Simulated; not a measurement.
All numbers below come from DFT PBE, scalar-relativistic, plane waves, PAW. Settings: cutoff 420 eV, Γ-centred meshes spaced at most about 0.3 Å⁻¹, and about 0.25 Å⁻¹ or finer for metals (2π included), Gaussian smearing. No spin polarisation.

Each guess is relaxed in cell and atoms at zero pressure, on a coarse mesh first where it starts far from rest and then on a converged one. The steps can't lower the symmetry of the start, but it can rise. Energies are static (0 K, no zero-point motion).

Two unrelaxed guesses for Sn3H:

Guess 1.

```
CELL_PARAMETERS angstrom
4.62716 0.00000 0.00000
0.00000 4.62716 0.00000
0.00000 0.00000 4.62716
ATOMIC_POSITIONS crystal
Sn 0.00000 0.50000 0.50000
Sn 0.50000 0.00000 0.50000
Sn 0.50000 0.50000 0.00000
H 0.00000 0.00000 0.00000
```

Guess 2.

```
CELL_PARAMETERS angstrom
4.69244 0.00000 0.00000
0.00000 4.69244 0.00000
0.00000 0.00000 4.69244
ATOMIC_POSITIONS crystal
Sn 0.50000 0.00000 0.00000
Sn 0.00000 0.50000 0.00000
Sn 0.00000 0.00000 0.50000
H 0.00000 0.00000 0.00000
```

Question: Which guess leads to the lower structure, and by how much?

Answer: Guess 2 ends lower, by 92 meV/atom. Guess 1: Pm-3m at 24.8 Å³/atom → Pm-3m (Cu3Au (L1_2) type) at 23.1 Å³/atom; Guess 2: Pm-3m at 25.8 Å³/atom → Pm-3m (anti-ReO3 type) at 25.5 Å³/atom. Counting Sn atoms around H (those within 1.25 times the shortest such distance or 1.15 times the sum of covalent radii; the shortest distance is added where it is long for a bond), the end of guess 1 has H 12 from 3.2 Å and the end of guess 2 has H 6. End of guess 1. Conventional cell: a = 4.523 Å. Sn is surrounded by 4 H at 3.20 Å and 8 Sn at 3.20 Å; H has 12 Sn at 3.20 Å (long contacts). End of guess 2. Conventional cell: a = 4.671 Å. Sn has 2 H at 2.34 Å; around H lie 6 Sn at 2.34 Å.

Ends held by symmetry can be saddle points. Neither end is the lowest form computed: that has space group P-6m2 (No. 187) and lies 115 meV/atom below the better end. Even the lowest of the cells shown lies +0.41 eV/atom against the elements. With hydrogen, zero-point motion can shift such differences by 10 meV/atom or more. Some candidate types were left out of the draw beforehand, so a known form may be missing.
